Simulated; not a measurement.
Theory: DFT PBE, scalar-relativistic, plane waves, PAW. All cells share a 420 eV cutoff and Γ-centred k meshes spaced at most about 0.3 Å⁻¹ (about 0.25 or finer for metals, 2π included). No spin polarisation.

Temperature and zero-point effects are left out.

Two relaxed structures of GaSi:

A.

```cif
data_structure
_symmetry_space_group_name_H-M 'Pnma'
_symmetry_Int_Tables_number 62
_cell_length_a 5.3121
_cell_length_b 3.5387
_cell_length_c 7.6158
_cell_angle_alpha 90.000
_cell_angle_beta 90.000
_cell_angle_gamma 90.000
_cell_volume 143.16
loop_
_atom_site_label
_atom_site_type_symbol
_atom_site_symmetry_multiplicity
_atom_site_Wyckoff_symbol
_atom_site_fract_x
_atom_site_fract_y
_atom_site_fract_z
_atom_site_occupancy
Ga1 Ga 4 c 0.98532 0.25000 0.82899 1
Si1 Si 4 c 0.12843 0.25000 0.43460 1
```

B.

```cif
data_structure
_symmetry_space_group_name_H-M 'F-43m'
_symmetry_Int_Tables_number 216
_cell_length_a 5.6549
_cell_length_b 5.6549
_cell_length_c 5.6549
_cell_angle_alpha 90.000
_cell_angle_beta 90.000
_cell_angle_gamma 90.000
_cell_volume 180.84
loop_
_atom_site_label
_atom_site_type_symbol
_atom_site_symmetry_multiplicity
_atom_site_Wyckoff_symbol
_atom_site_fract_x
_atom_site_fract_y
_atom_site_fract_z
_atom_site_occupancy
Ga1 Ga 4 a 0.00000 0.00000 0.00000 1
Si1 Si 4 c 0.25000 0.25000 0.25000 1
```

Question: Which is lower in energy, and by how much?

Answer: A is lower, by 83 meV/atom. A has the MnP type, space group Pnma (No. 62), 17.9 Å³/atom and no gap on its mesh; B has the zinc blende type, space group F-43m (No. 216), 22.6 Å³/atom and no gap. Counting Si atoms around Ga (those within 1.25 times the shortest such distance or 1.15 times the sum of covalent radii; a plus sign parts nearer from farther groups), A has Ga 5+1 and B has Ga 4. A holds Si–Si chains (shortest 2.45 Å); in B the shortest Si–Si distance is 4.00 Å. The denser one is the lower, and pressure would at first widen the difference. Even the lower one lies +0.23 eV/atom against the reference forms of the elements (uncorrected), so neither is stable at this level. Both come from invented guesses.

Cells relaxed within their symmetry can be saddle points.
